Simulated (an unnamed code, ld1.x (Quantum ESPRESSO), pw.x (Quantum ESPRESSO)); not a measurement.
**Equation-of-state test of one PAW potential (beryllium (Be))**

Be, PAW, made with ld1.x (Quantum ESPRESSO) 7.5 (PBEsol, scalar-relativistic). Core [He], reference 2s1.75 2p0.25. Waves: 2s (bound): rcut 1.50, rcutus 1.70 bohr; 2s channel at 0.35 Ry: rcut 1.50, rcutus 1.70 bohr; 2p (bound): rcut 4.10, rcutus 4.35 bohr; 2p channel at 1.4 Ry: rcut 4.10, rcutus 4.35 bohr; 3d channel at 0.4 Ry: rcut 3.55, rcutus 4.10 bohr. Local part: all-electron potential smoothed inside 2.02 bohr (lloc = -1). Core correction: a·sin(br)/r model core inside 1.30 bohr. Augmentation charge: PSQ, inside the norm-conserving radii.

Crystal test: diamond Be in pw.x 7.5, no spin, 9³ k-points, Fermi–Dirac smearing 0.01 Ry, cutoffs 40/320 Ry. The lattice is a test structure that the element need not adopt, and mesh and smearing are coarse.

pw.x input:

```
&control
  calculation='scf', prefix='x', pseudo_dir='./', outdir='./tmp', tstress=.true., disk_io='none'
/
&system
  ibrav=0, nat=2, ntyp=1, ecutwfc=40, ecutrho=320, nbnd=9,
  occupations='smearing', smearing='fd', degauss=0.01
/
&electrons
  conv_thr=1e-09, mixing_beta=0.4, electron_maxstep=70
/
ATOMIC_SPECIES
Be 1.0 Be.UPF
CELL_PARAMETERS angstrom
  0.00000000 2.44034798 2.44034798
  2.44034798 0.00000000 2.44034798
  2.44034798 2.44034798 0.00000000
ATOMIC_POSITIONS crystal
Be 0.0000 0.0000 0.0000
Be 0.2500 0.2500 0.2500
K_POINTS automatic
9 9 9 0 0 0
```

```bash
pw.x < Be.scf.in > Be.scf.out
```

Question: How does the run end?

Answer: It converges; the pressure is 0.68 GPa against -0.11 GPa from all-electron LAPW. The largest radius (4.35 bohr) exceeds half the bond length (2.00 bohr), so the spheres overlap, which is one possible source of error among others. This is a poor potential for the solid. The log shows:

```
     iteration #  2     ecut=    40.00 Ry     beta= 0.40
     total energy              =     -13.01273364 Ry
     estimated scf accuracy    <       0.00184833 Ry
     iteration #  3     ecut=    40.00 Ry     beta= 0.40
     total energy              =     -13.01595183 Ry
     estimated scf accuracy    <       0.00000578 Ry
     iteration #  4     ecut=    40.00 Ry     beta= 0.40
     c_bands:  1 eigenvalues not converged
     c_bands:  1 eigenvalues not converged
     c_bands:  1 eigenvalues not converged
     c_bands:  1 eigenvalues not converged
     [... 1 repeated lines left out ...]
     total energy              =     -13.01635305 Ry
     estimated scf accuracy    <       0.00000246 Ry
     [... 2 iterations left out ...]
     iteration #  7     ecut=    40.00 Ry     beta= 0.40
     total energy              =     -13.01647965 Ry
     estimated scf accuracy    <       0.00000001 Ry
     iteration #  8     ecut=    40.00 Ry     beta= 0.40
     total energy              =     -13.01647968 Ry
     estimated scf accuracy    <       0.00000003 Ry
     iteration #  9     ecut=    40.00 Ry     beta= 0.40
     total energy              =     -13.01647965 Ry
     estimated scf accuracy    <       0.00000001 Ry
     iteration # 10     ecut=    40.00 Ry     beta= 0.40
     the Fermi energy is     2.3622 ev
!    total energy              =     -13.01647965 Ry
     estimated scf accuracy    <          3.1E-10 Ry
     smearing contrib. (-TS)   =      -0.00347543 Ry
     The total energy is F=E-TS. E is the sum of the following terms:
     one-electron contribution =       2.56620051 Ry
     hartree contribution      =       0.12174662 Ry
     xc contribution           =      -2.18802494 Ry
     ewald contribution        =      -4.67240047 Ry
     one-center paw contrib.   =      -8.84052595 Ry
     convergence has been achieved in  10 iterations
          total   stress  (Ry/bohr**3)                   (kbar)     P=        6.75
     Message from routine punch:
     Nothing written, as per user request (disk_io='none')
```

Cost: one of the runs behind this took 1.4 s (wall time) on one thread of Arm Neoverse N1. The host was shared with other jobs.
